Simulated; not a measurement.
# TiTe (Fm-3m): further runs, part 2 of 2

The steps go on from the part before.

## 5. Relaxation of cell and atoms, LDA

Contents of input.yaml:

```yaml
crystal:
  lattice:
    - [0.0, 3.05006681, 3.05006681]
    - [3.05006681, 0.0, 3.05006681]
    - [3.05006681, 3.05006681, 0.0]
  atoms:
    - { symbol: Ti, position: [0.5, 0.5, 0.5] }
    - { symbol: Te, position: [0.0, 0.0, 0.0] }
hamiltonian:
  xc: lda
  pseudopotentials: { kind: paw }
kpoints:
  mp_grid: { grid: [6, 6, 6] }
scf:
  occupations: { method: fermi_dirac, width: 0.05 }
output:
  forces: true
  stress: true
  eigenvalues: true
  write_density: true
  write_potential: true
  elf: true
  volumetric_format: npy
relax:
  f_tol: 0.01
  max_steps: 40
  cell: { stress_tol: 0.05 }
```

Potentials or basis: built-in PAW.

Command:

```bash
dft run input.yaml --threads 2 --pin off --max-ram 5632MiB --backend cpu --events-out ev --progress --plain --runs-dir out
```

Output:

```text
Warning: RAYON_NUM_THREADS=2 ignored (pool sized by the plan → 2); use --threads N
Engine: dft, aarch64-unknown-linux-gnu
Pseudopotentials: kind: paw
Pseudopotential: Ti, paw, valence charge 12, recommended cutoff 420 eV (normal), Ti.paw
Pseudopotential: Te, paw, valence charge 16, recommended cutoff 420 eV (normal), Te.paw
Functional definition: SPW92
  exchange = slater_x
  correlation = pw_c
Crystal: 2 atoms, lattice volume = 56.749 Å³
Basis set: ecut = 420 eV, 1067 PW (Γ)
Bands: 18, of which v1, the nominal top of the filled ones, is band 14 counted from 1 (13 counted from 0)
Symmetry: 48 space group operations
Space group: Fm-3m (ITA 225), of the structure as read, at distance tolerance 3.8e-5 Å
k-points: 16 of 216
Non-local potential: Ti, projectors of the file, l = 0: 3, l = 1: 2, l = 2: 3, l = 3: 1
Non-local potential: Te, projectors of the file, l = 0: 2, l = 1: 2, l = 2: 2, l = 3: 2
PAW form: soft (Blöchl's): semilocal exchange-correlation on the pseudo side does not see the compensation charge
PAW frozen core: Ti, regenerated for the run's functional, and the local potential with it (the file was generated under x = pbe(κ = 0.804, μ = 0.2195149727645171), c = pbe(β = 0.06672455060314922))
PAW frozen core: Te, regenerated for the run's functional, and the local potential with it (the file was generated under x = pbe(κ = 0.804, μ = 0.2195149727645171), c = pbe(β = 0.06672455060314922))
[... 98 lines left out ...]
  E_vpaw       = -557.707752  (= ΣTr[D̂ρ^β])
  E_aug_tail   = -0.000116  (compensation charges beyond the density's cutoff)
  E_ewald      = -2940.010328
  E_core_change = 1.004612  (= ΣΔE_core)
  E_smearing   = -0.032564  (= −TS)
  E_closure    = 0.000000  (closes the sum)
  Σ components = -9278.322793   (vs F -9278.322793, Δ=0.00e0)
--- Forces (eV/Å), atoms counted from 1 ---
  atom   1  Ti    -0.00000000    -0.00000000    -0.00000000
  atom   2  Te     0.00000000    -0.00000000     0.00000000
  max |Σ_I F_I| component: 9.26e-29 eV/Å
--- Stress (GPa, compression-positive) ---
       -0.024827      -0.000000      -0.000000
       -0.000000      -0.024827      -0.000000
       -0.000000      -0.000000      -0.024827
  P = ⅓ Tr σ = -0.0248 GPa (-0.248 kbar)
--- Band table (eV; the first three rows and the last of 16) ---
  k-point 0: bands = ["-42.8301", "-23.5817", "-23.5817", "-23.5467", "-23.5467", "-23.5467", "-19.4381", "-19.4381", "-19.4381", "-0.0059", "12.9777", "12.9777", "12.9777", "13.3269", "13.3269", "13.3269", "13.6704", "13.6704", "18.0101", "20.9299", "23.2019", "23.2019"]
  k-point 1: bands = ["-42.8293", "-23.5842", "-23.5842", "-23.5465", "-23.5456", "-23.5456", "-19.4500", "-19.4346", "-19.4346", "0.3198", "10.7137", "11.6213", "11.6213", "13.6232", "13.6232", "13.9859", "15.2781", "15.2781", "19.1486", "20.8645", "22.3023", "22.3023"]
  k-point 2: bands = ["-42.8277", "-23.5895", "-23.5895", "-23.5460", "-23.5433", "-23.5433", "-19.4735", "-19.4278", "-19.4278", "1.1378", "8.1652", "10.5652", "10.5652", "14.2002", "14.2002", "14.4097", "17.0589", "17.0589", "17.7788", "20.3317", "20.3317", "23.3935"]
  k-point 15: bands = ["-42.8262", "-23.5847", "-23.5801", "-23.5468", "-23.5412", "-23.5382", "-19.4718", "-19.4600", "-19.4465", "1.8628", "8.3806", "9.4744", "9.7326", "13.5883", "14.6234", "14.7822", "14.9909", "15.3669", "18.5507", "20.8781", "22.7562", "23.0565"]
--- Relaxed structure (5 steps of the walk, 5 accepted, 1 SCFs on fresh bases) ---
  F+E_penalty+E_count = -9278.32279295 eV   max|allowed force component| = 4.681e-29 eV/Å   (the final SCF, on the basis selected at the relaxed cell)
  cell:  # Å, volume = 41.9563 Å³
    - [-1.6679381888931657e-33, 2.757965990205114, 2.757965990205114]
    - [2.757965990205114, -8.558632711504309e-34, 2.757965990205114]
    - [2.757965990205114, 2.757965990205114, 3.280145746176535e-34]
  atoms:
    - { symbol: Ti, position: [0.5000000000000001, 0.5000000000000001, 0.5000000000000001] }
    - { symbol: Te, position: [1.5785965229290696e-35, -1.447046812688131e-35, -1.4470468126887293e-35] }
```

It took 4 s on 2 threads of Arm Neoverse V2, shared host; peak memory 0.31 GiB.

What came out:

| Quantity | Value |
| --- | --- |
| Free energy | -9278.3228 eV |
| Relaxed volume | 20.98 Å³/atom |
| Relaxed cell | a = 3.900 Å, b = 3.900 Å, c = 3.900 Å, α = 60.00°, β = 60.00°, γ = 60.00° |
| Space group after relaxing (to 0.05 Å) | Fm-3m (No. 225) |
| Energy gained by relaxing | 446.0 meV/atom |
| Ionic steps | 6 |
| Pressure after relaxing | 0.0 GPa |
| Band gap on the k mesh | none (metal or under the smearing width) |

The path:
```csv
step,energy change (eV),largest force (eV/Å),volume (Å³)
1,0.0000,0.0000,56.75
2,-0.6365,0.0000,48.85
3,-0.8933,0.0000,41.72
4,-0.8936,0.0000,42.03
5,-0.8937,0.0000,41.96
6,-0.8919,0.0000,41.96
```

Final structure:
```yaml
crystal:
  lattice:
    - [0.00000, 2.75797, 2.75797]
    - [2.75797, 0.00000, 2.75797]
    - [2.75797, 2.75797, 0.00000]
  atoms:
    - { symbol: Ti, position: [0.50000, 0.50000, 0.50000] }
    - { symbol: Te, position: [0.00000, 0.00000, 0.00000] }
```

Caveat: the volume moved by over 15 %; the plane-wave basis is chosen anew once the cell has moved, so the energies of steps on either side of that aren't comparable; the PAW data sets come from PBE, with cores solved anew for the run's functional, which leaves a small shift of forces and pressure. Spin-orbit coupling is left out, which matters for the levels of Te.

## 6. Summary

```tsv
level	k mesh	gap on the mesh (eV)	pressure (GPa)	relaxed volume (Å³/atom)
PBE	8 × 8 × 8	none	0.0	22.57
PBE+D3(BJ)	8 × 8 × 8	none	0.0	21.48
PBE+D4	8 × 8 × 8	none	0.0	21.83
LDA	6 × 6 × 6	none	0.0	20.98
```

Alike in all rows: task relaxation of cell and atoms; potentials or basis built-in PAW; no spin polarisation; cell relaxed; cutoff (eV) 420; smearing fermi-dirac 0.05 eV.

Caveats: the volume moved by over 15 %; the plane-wave basis is chosen anew once the cell has moved, so the energies of steps on either side of that aren't comparable; pairwise dispersion overbinds metals, which lowers pressure and volume (some runs); the PAW data sets come from PBE, with cores solved anew for the run's functional, which leaves a small shift of forces and pressure (some runs).

Absolute energies hang on the potentials; compare differences alone.
